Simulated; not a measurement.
# Ga2AsP (zincblende [001] superlattice): the gap up the ladder of methods

What gap does each level of theory give for Ga2AsP (zincblende [001] superlattice), and in what time?

Main program and level: unnamed code; density functionals, hybrids and G0W0, plane waves, PAW.

## (1) Starting point

The cell holds 16 atoms: 8 Ga, 4 As and 4 P. Cell: a = 3.927 Å, b = 3.927 Å, c = 22.153 Å, α = 90.0°, β = 90.0°, γ = 90.0°. It derives from GaAs. Regions: GaAs, 8 atoms (4 Ga and 4 As); GaP, 8 atoms (4 Ga and 4 P). The structure's axis is c.

The structure was relaxed with PBEsol. The runs that relaxed it are not among those shown.

The logs state that the PAW files were generated under PBE.

## (2) PBEsol on the 6×6×2 mesh

Levels along a band path and on the mesh show where this functional puts the band edges.

This step: DFT, PBEsol, plane waves, PAW; PAW set soft_1.

File input.yaml:

```yaml
crystal:
  lattice:
    - [3.9267132076, 0.0, 0.0]
    - [0.0, 3.9267132076, 0.0]
    - [0.0, 0.0, 22.1527784716]
  atoms:
    - { symbol: Ga, position: [0.0, 0.0, 0.0299911296] }
    - { symbol: As, position: [0.5, 0.0, 0.0948201336] }
    - { symbol: Ga, position: [0.5, 0.5, 0.1595617726] }
    - { symbol: As, position: [0.0, 0.5, 0.2244072261] }
    - { symbol: Ga, position: [0.0, 0.0, 0.2892532997] }
    - { symbol: As, position: [0.5, 0.0, 0.3540993733] }
    - { symbol: Ga, position: [0.5, 0.5, 0.4189448268] }
    - { symbol: As, position: [0.0, 0.5, 0.4836864657] }
    - { symbol: Ga, position: [0.0, 0.0, 0.5485154698] }
    - { symbol: P, position: [0.5, 0.0, 0.6086973828] }
    - { symbol: Ga, position: [0.5, 0.5, 0.668944743] }
    - { symbol: P, position: [0.0, 0.5, 0.7290964393] }
    - { symbol: Ga, position: [0.0, 0.0, 0.7892532997] }
    - { symbol: P, position: [0.5, 0.0, 0.84941016] }
    - { symbol: Ga, position: [0.5, 0.5, 0.9095618564] }
    - { symbol: P, position: [0.0, 0.5, 0.9698092166] }
kpoints:
  mp_grid: { grid: [6, 6, 2] }
  band_path:
    path:
      - [[0.0, 0.0, 0.0], [0.0, 0.5, 0.0], [0.5, 0.5, 0.0], [0.0, 0.0, 0.0], [0.0, 0.0, 0.5], [0.0, 0.5, 0.5], [0.5, 0.5, 0.5], [0.0, 0.0, 0.5]]
      - [[0.0, 0.5, 0.0], [0.0, 0.5, 0.5]]
      - [[0.5, 0.5, 0.0], [0.5, 0.5, 0.5]]
    npoints: 10
hamiltonian:
  xc: pbesol
  pseudopotentials: { kind: paw, paw: { folder: soft_1 }, xc_functional: pbe }
scf:
  occupations: { method: fermi_dirac, width: 0.02 }
  n_extra_bands: 9
output:
  eigenvalues: true
  forces: true
  stress: true
  write_density: true
  write_potential: true
  elf: true
  volumetric_format: npy
```

On the command line:

```console
$ dft run input.yaml --threads 8 --pin off --max-ram 17510MiB --backend cpu --events-out ev --progress --plain --runs-dir out
```

Numbers of over 12 decimals in the logs are rounded to 6 here.

What it wrote:

```text
scf.n_extra_bands = 9 over 92 filled bands (N_el = 184.0): the run solves 101 bands
Engine: dft, aarch64-unknown-linux-gnu
Pseudopotentials: kind: paw
Pseudopotential: Ga, paw, valence charge 13, recommended cutoff 420 eV (normal), soft_1/Ga.paw
Pseudopotential: As, paw, valence charge 15, recommended cutoff 420 eV (normal), soft_1/As.paw
Pseudopotential: P, paw, valence charge 5, recommended cutoff 420 eV (normal), soft_1/P.paw
Functional definition: PBEsol
  exchange = pbesol_x
  correlation = pbesol_c
Crystal: 16 atoms, lattice volume = 341.575 Å³
Basis set: ecut = 420 eV, 6707 PW (Γ), exchange–correlation on 54×54×300 points (8 copies of the dense FFT grid, shifted against one another)
Bands: 101, of which v1, the nominal top of the filled ones, is band 92 counted from 1 (91 counted from 0)
Symmetry: 8 space group operations
Space group: P-4m2 (ITA 115), of the structure as read, at distance tolerance 7.0e-5 Å
k-points: 20 of 72
Non-local potential: Ga, projectors of the file, l = 0: 2, l = 1: 2, l = 2: 3, l = 3: 1
Non-local potential: As, projectors of the file, l = 0: 2, l = 1: 2, l = 2: 3, l = 3: 1
Non-local potential: P, projectors of the file, l = 0: 2, l = 1: 2, l = 2: 1
PAW form: soft (Blöchl's): semilocal exchange-correlation on the pseudo side does not see the compensation charge
PAW frozen core: Ga, regenerated for the run's functional, and the local potential with it (the file was generated under x = pbe(κ = 0.804, μ = 0.219515), c = pbe(β = 0.066725))
PAW frozen core: As, regenerated for the run's functional, and the local potential with it (the file was generated under x = pbe(κ = 0.804, μ = 0.219515), c = pbe(β = 0.066725))
PAW frozen core: P, regenerated for the run's functional, and the local potential with it (the file was generated under x = pbe(κ = 0.804, μ = 0.219515), c = pbe(β = 0.066725))
PAW one-centre angular grid: Ga, 590 points (default); XC on 64 Gauss nodes
PAW one-centre angular grid: As, 590 points (default); XC on 64 Gauss nodes
PAW one-centre angular grid: P, 110 points (default); XC on 64 Gauss nodes
Initial density: superposition of atomic densities (chi_scale 0.1, normalization cell, long waves 33 % of neutral atoms (reshape's long-wave potential 1.33 eV rms, cloud 2.41 Å wide))
Initial wavefunctions: pseudopotential atomic-orbital guess
Functional: x = pbesol(κ = 0.804, μ = 0.123457), c = pbesol(β = 0.046)
SCF iter   1: F=—  HF=-52165.384253 eV  |F-HF|=—  |Δ(HF+E_count)|=         —  Δρ=4.42e-2  dr2=1.83e1  ethr=3.10e-3  ⟨swp⟩=7.0  Hψ=8227  notcnv=0
preconditioner: auto → Resta (q_TF=auto, 2.461 Å⁻¹)  ε∞=4.5  [insulator: Δε(μ)=0.090 eV  Ē_g=12.931 eV  σ=0.020 eV  W_gap=0.80  n_scr=96 (ndim 8)  ℏωp=24.1 eV  f_vac=0.000  D(μ)=1.68/eV (n_scr^D=6)  ε∞_Penn≈4.5]
SCF iter   2: F=—  HF=-52163.985550 eV  |F-HF|=—  |Δ(HF+E_count)|=    1.40e0  Δρ=2.57e-2  dr2=1.97e0  ethr=3.10e-3  ⟨swp⟩=2.4  Hψ=2609  notcnv=0  defer=40
SCF iter   3: F=—  HF=-52163.621411 eV  |F-HF|=—  |Δ(HF+E_count)|=   3.64e-1  Δρ=6.92e-3  dr2=5.64e-1  ethr=1.07e-3  ⟨swp⟩=2.0  Hψ=2593  notcnv=0  defer=47
SCF iter   4: F=—  HF=-52163.561666 eV  |F-HF|=—  |Δ(HF+E_count)|=   5.97e-2  Δρ=2.07e-3  dr2=6.38e-2  ethr=3.07e-4  ⟨swp⟩=3.4  Hψ=3135  notcnv=0  defer=47
SCF iter   5: F=—  HF=-52163.561901 eV  |F-HF|=—  |Δ(HF+E_count)|=   2.35e-4  Δρ=1.68e-3  dr2=1.56e-2  ethr=3.47e-5  ⟨swp⟩=3.1  Hψ=4110  notcnv=0  defer=43
SCF iter   6: F=—  HF=-52163.557867 eV  |F-HF|=—  |Δ(HF+E_count)|=   4.03e-3  Δρ=3.21e-4  dr2=5.06e-4  ethr=8.50e-6  ⟨swp⟩=2.5  Hψ=3591  notcnv=0  defer=43
SCF iter   7: F=—  HF=-52163.558030 eV  |F-HF|=—  |Δ(HF+E_count)|=   1.64e-4  Δρ=9.27e-5  dr2=8.34e-5  ethr=2.75e-7  ⟨swp⟩=2.0  Hψ=3817  notcnv=0  defer=43
SCF iter   8: F=—  HF=-52163.558107 eV  |F-HF|=—  |Δ(HF+E_count)|=   7.61e-5  Δρ=4.51e-5  dr2=1.37e-5  ethr=4.53e-8  ⟨swp⟩=2.0  Hψ=3852  notcnv=0  defer=43
SCF iter   9: F=—  HF=-52163.558111 eV  |F-HF|=—  |Δ(HF+E_count)|=   4.97e-6  Δρ=9.08e-6  dr2=2.97e-7  ethr=7.46e-9  ⟨swp⟩=2.0  Hψ=3818  notcnv=0  defer=43
SCF iter  10: F=-52163.558112 eV  HF=-52163.558112 eV  |F-HF|=1.65e-8  |Δ(HF+E_count)|=   2.87e-7  Δρ=4.09e-6  dr2=3.56e-8  ethr=5.43e-11  ⟨swp⟩=18.2  Hψ=17649  notcnv=0
SCF 1 converged in 10 iterations: F = -52163.558112 eV  dr2 = 3.56e-8
[...]
NSCF: frozen V_eff on 93 k-points
SCF converged after 10 iterations
Free energy (F): -52163.558112 eV
Harris-Foulkes:  -52163.558112 eV  (|F-HF|=1.65e-8)
Internal energy: -52163.558112 eV  (E = F + TS)
E sigma→0 (E₀):  -52163.558112 eV
Fermi energy:    8.027384 eV
--- Per-component energies (eV) ---
  E_band       = -1536.071516
  E_kinetic    = 1562.465940
  E_local      = -27626.346622  (includes V_loc(G=0)·N_el)
  E_nonlocal   = -2173.127059
  E_hartree    = 15716.690442
  E_xc         = -1072.154157
  E_vxc        = -988.942141  (∫ρ·V_xc dr)
  E_paw        = -25675.612594  (= ΣΔE_a)
  E_vpaw       = -3743.509142  (= ΣTr[D̂ρ^β])
  E_aug_tail   = -0.001638  (compensation charges beyond the density's cutoff)
  E_ewald      = -12906.426361
  E_core_change = 10.953938  (= ΣΔE_core)
  E_smearing   = -0.000000  (= −TS)
  E_closure    = 0.000000  (closes the sum)
  Σ components = -52163.558112   (vs F -52163.558112, Δ=0.00e0)
--- Forces (eV/Å), atoms counted from 1 ---
  atom   1  Ga    -0.00000000    -0.00000000    -0.00035861
  atom   2  As    -0.00000000     0.00000000     0.00065908
  atom   3  Ga    -0.00000000     0.00000000    -0.00014765
  atom   4  As    -0.00000000    -0.00000000     0.00024327
  atom   5  Ga    -0.00000000    -0.00000000     0.00000000
  atom   6  As    -0.00000000     0.00000000    -0.00024327
  atom   7  Ga    -0.00000000     0.00000000     0.00014765
  atom   8  As    -0.00000000    -0.00000000    -0.00065908
  atom   9  Ga    -0.00000000    -0.00000000     0.00035861
  atom  10  P     -0.00000000    -0.00000000    -0.00099421
  atom  11  Ga    -0.00000000     0.00000000     0.00030350
  atom  12  P     -0.00000000     0.00000000    -0.00032849
  atom  13  Ga    -0.00000000     0.00000000     0.00000000
  atom  14  P     -0.00000000     0.00000000     0.00032849
  atom  15  Ga    -0.00000000     0.00000000    -0.00030350
  atom  16  P     -0.00000000     0.00000000     0.00099421
  max |Σ_I F_I| component: 9.38e-16 eV/Å
--- Stress (GPa, compression-positive) ---
       -0.004683       0.000000       0.000000
        0.000000      -0.004683       0.000000
        0.000000       0.000000      -0.002068
  P = ⅓ Tr σ = -0.0038 GPa (-0.038 kbar)
--- Band table (eV; the first three rows and the last of 20) ---
  k-point 0: bands = [... 88 lower, 6.8363, 7.4436, 7.5224, 7.5224, 8.5178, 8.6723, 8.6733, 8.9321, ... 5 higher]
  k-point 1: bands = [... 88 lower, 7.1220, 7.1220, 7.4348, 7.4348, 8.6591, 8.6689, 8.9878, 9.0890, ... 5 higher]
  k-point 2: bands = [... 88 lower, 6.8536, 6.9513, 6.9594, 7.4291, 9.0018, 9.3340, 9.4527, 9.4901, ... 5 higher]
  k-point 19: bands = [... 88 lower, 4.6117, 4.6357, 4.6696, 4.6696, 9.1293, 9.1293, 9.2634, 9.2634, ... 5 higher]
```

Run time: 38 s. Hardware: 8 threads of Arm Neoverse V2, shared host; peak memory 3.2 GiB; 5 min of CPU time.

Numbers from this step:

```
pressure             : -0.003811 GPa
filled bands         : 92
gap                  : 0.9954 eV
valence top at       : Γ
conduction bottom at : Γ
least direct gap     : 0.9954 eV
```

Over mesh and path the gap is 0.995 eV, direct, at k = Γ.

## (3) PBEsol+SOC on the 6×6×2 mesh

This run has two-component orbitals with spin-orbit coupling.

This step: DFT, PBEsol with spin-orbit coupling, plane waves, PAW; PAW set soft_1.

Edit input.yaml of step 2 so:

```diff
@@ -26,12 +26,18 @@
     path:
-      - [[0.0, 0.0, 0.0], [0.0, 0.5, 0.0], [0.5, 0.5, 0.0], [0.0, 0.0, 0.0], [0.0, 0.0, 0.5], [0.0, 0.5, 0.5], [0.5, 0.5, 0.5], [0.0, 0.0, 0.5]]
-      - [[0.0, 0.5, 0.0], [0.0, 0.5, 0.5]]
-      - [[0.5, 0.5, 0.0], [0.5, 0.5, 0.5]]
-    npoints: 10
+      - [0.0, 0.0, 0.0]
+      - [0.0, 0.5, 0.0]
+      - [0.5, 0.5, 0.0]
+      - [0.0, 0.0, 0.5]
+      - [0.0, 0.5, 0.5]
+      - [0.5, 0.5, 0.5]
+    npoints: 1
 hamiltonian:
   xc: pbesol
-  pseudopotentials: { kind: paw, paw: { folder: soft_1 }, xc_functional: pbe }
+  pseudopotentials: { kind: paw_fr, paw: { folder: soft_1 }, xc_functional: pbe }
 scf:
   occupations: { method: fermi_dirac, width: 0.02 }
-  n_extra_bands: 9
+  n_extra_bands: 18
+magnetization:
+  noncollinear: true
+  spin_orbit: true
 output:
```

What it wrote:

```text
[...]
non-collinear run that drives no moment, with spin-orbit: no starting moment large enough to seed its density (crystal.atoms[].spin), no starting occupations that ask for one, no magnetisation constraint and no magnetic field, so the semilocal B_xc is pinned to zero
Crystal: 16 atoms, lattice volume = 341.575 Å³
Basis set: ecut = 420 eV, 6707 PW (Γ), exchange–correlation on 54×54×300 points (8 copies of the dense FFT grid, shifted against one another)
Bands: 202, of which v1, the nominal top of the filled ones, is band 184 counted from 1 (183 counted from 0)
Symmetry: 8 space group operations + 8 with time reversal
[...]
k-points: 20 of 72
Projection manifold: j_resolved (fully-relativistic pseudo-atomic orbitals)
[...]
atom   8  As    -0.00000000     0.00000000    -0.00075039
[...]
atom  13  Ga    -0.00000000    -0.00000000     0.00000000
  atom  14  P     -0.00000000     0.00000000     0.00035675
  atom  15  Ga    -0.00000000    -0.00000000    -0.00044725
  atom  16  P     -0.00000000     0.00000000     0.00111672
  max |Σ_I F_I| component: 9.38e-16 eV/Å
--- Stress (GPa, compression-positive) ---
       -0.017827       0.000000       0.000000
        0.000000      -0.017827       0.000000
        0.000000       0.000000      -0.013266
  P = ⅓ Tr σ = -0.0163 GPa (-0.163 kbar)
--- Band table (eV; the first three rows and the last of 20) ---
  k-point 0: bands = [... 180 lower, 7.5472, 7.5472, 7.6110, 7.6110, 8.5187, 8.5187, 8.6718, 8.6718, ... 14 higher]
  k-point 1: bands = [... 180 lower, 7.3595, 7.3595, 7.5256, 7.5256, 8.6588, 8.6588, 8.6685, 8.6685, ... 14 higher]
  k-point 2: bands = [... 180 lower, 6.9925, 6.9973, 7.4395, 7.4438, 9.0004, 9.0021, 9.3332, 9.3335, ... 14 higher]
  k-point 19: bands = [... 180 lower, 4.6838, 4.6838, 4.6899, 4.6899, 9.1187, 9.1187, 9.1390, 9.1390, ... 14 higher]
[key lines of the parts left out:]
SCF converged after 18 iterations
Magnetization: |M| = 0.0000 μB,  M = (+0.0000, +0.0000, +0.0000) μB
Free energy (F): -52164.661982 eV
Fermi energy:    8.065386 eV
```

Elapsed: 3.6 min, on 8 threads; peak memory 9.8 GiB; 29 min of CPU time.

Numbers from this step:

| Property | Result |
| --- | --- |
| pressure | -0.01631 GPa |
| gap | 0.9077 eV |
| valence top at | Γ |
| conduction bottom at | Γ |
| least direct gap | 0.9077 eV |

Over mesh and listed points the gap is 0.908 eV, direct, at k = Γ. PBEsol+SOC against PBEsol: 0.908 − 0.995 = −0.087 eV, with the same mesh, set of files (read in its fully relativistic form for the spin-orbit run) and cutoff, and both edges at the same k points. The spin-orbit run sees mesh and listed points alone, so its gap is an upper bound: the coupling can move an edge off these points, the more so as this crystal has no centre of inversion, and the change over the zone, its sign included where it is small, is not known.

## (4) HSE06 on the 4×4×1 mesh

HSE06 mixes in a quarter of exact exchange at short range.

This step: DFT, HSE06, plane waves, PAW; PAW set soft_1.

Edit input.yaml of step 3 so:

```diff
@@ -23,3 +23,3 @@
 kpoints:
-  mp_grid: { grid: [6, 6, 2] }
+  mp_grid: { grid: [4, 4, 1] }
   band_path:
@@ -34,17 +34,8 @@
 hamiltonian:
-  xc: pbesol
-  pseudopotentials: { kind: paw_fr, paw: { folder: soft_1 }, xc_functional: pbe }
+  xc: hse06
+  pseudopotentials: { kind: paw, paw: { folder: soft_1 } }
 scf:
-  occupations: { method: fermi_dirac, width: 0.02 }
-  n_extra_bands: 18
-magnetization:
-  noncollinear: true
-  spin_orbit: true
+  occupations: { method: fixed }
+  n_extra_bands: 9
 output:
   eigenvalues: true
-  forces: true
-  stress: true
-  write_density: true
-  write_potential: true
-  elf: true
-  volumetric_format: npy
```

What it wrote:

```text
[...]
davidson cushion auto → on  (no smearing: the cushion is to keep the highest requested band from converging to the state above it; pin scf.eigensolver.cushion to override)
Crystal: 16 atoms, lattice volume = 341.575 Å³
Basis set: ecut = 420 eV, 6707 PW (Γ)
Bands: 101, of which v1, the nominal top of the filled ones, is band 92 counted from 1 (91 counted from 0)
Symmetry: 8 space group operations
[...]
k-points: 6 of 16
[...]
E sigma→0 (E₀):  -52728.414283 eV
Fermi energy:    7.228376 eV
[...]
--- Band table (eV; the first three rows and the last of 6) ---
  k-point 0: bands = [... 88 lower, 6.5031, 7.1522, 7.2284, 7.2284, 9.1234, 9.1431, 9.2451, 9.4071, ... 5 higher]
  k-point 1: bands = [... 88 lower, 6.4362, 6.4396, 6.5057, 6.9930, 9.7139, 9.7802, 9.8114, 10.0919, ... 5 higher]
  k-point 2: bands = [... 88 lower, 6.1756, 6.1870, 6.2200, 6.2239, 9.2620, 9.2620, 10.3008, 10.3075, ... 5 higher]
  k-point 5: bands = [... 88 lower, 4.2401, 4.2464, 4.2526, 4.2526, 9.3130, 9.3130, 9.5962, 9.5964, ... 5 higher]
[key lines of the parts left out:]
Free energy (F): -52728.414283 eV
```

Run time: 2 min. Hardware: 8 threads; peak memory 4.7 GiB; 14 min of CPU time.

This step gave:

| Quantity | Value |
| --- | --- |
| gap | 1.891 eV |
| valence top at | Γ |
| conduction bottom at | Z |
| least direct gap | 1.895 eV |
| exact-exchange fraction | 0.25 |

Over mesh and listed points the gap is 1.891 eV, from k = Γ to k = (0.000, 0.000, 0.500). The least direct gap found is 1.895 eV, at k = Γ. On the 4×4×1 mesh alone the same run gives 1.895 eV, so that mesh misses an edge of HSE06: 1.895 − 1.891 = +0.004 eV. HSE06 against PBEsol: 1.891 − 0.995 = +0.896 eV. The runs also differ in mesh (6×6×2 and 4×4×1), and the conduction bottom lies at another k point, so how much of this comes from the functional alone is not known. The program's warnings for this run: metallic iterate.

[end of part 1 of 2]

[Paths, hosts, dates, memory and timing lines, banners, echoed tables and standing remarks are left out of the program output.]

[Logs are printed without paths, hosts, clocks, repeated set-up lines and the standing remarks that a program may print on its own settings, such as how far it seeks lower states.]

[Runs of the session that timed out or met a known fault of the program may be left out.]

[Cells called generated may have been cut or substituted from an entry of the Crystallography Open Database or the Materials Project.]

[Hosts, paths, dates, database ids (printed as entryN), source tags and the programs' standing remarks are cut or masked in the printed files.]

[Where an RPA ε∞ is given, it is that of the G0W0 mesh and is not shown converged in it. Names of k-points follow the symmetry that the program found, which can be lower than the space group named. Band edges on a path are those of the sampled points; other points can move an edge, and change direct to indirect where valleys lie close.]

[Hybrid gaps are those of their k-mesh and are not shown converged in it.]
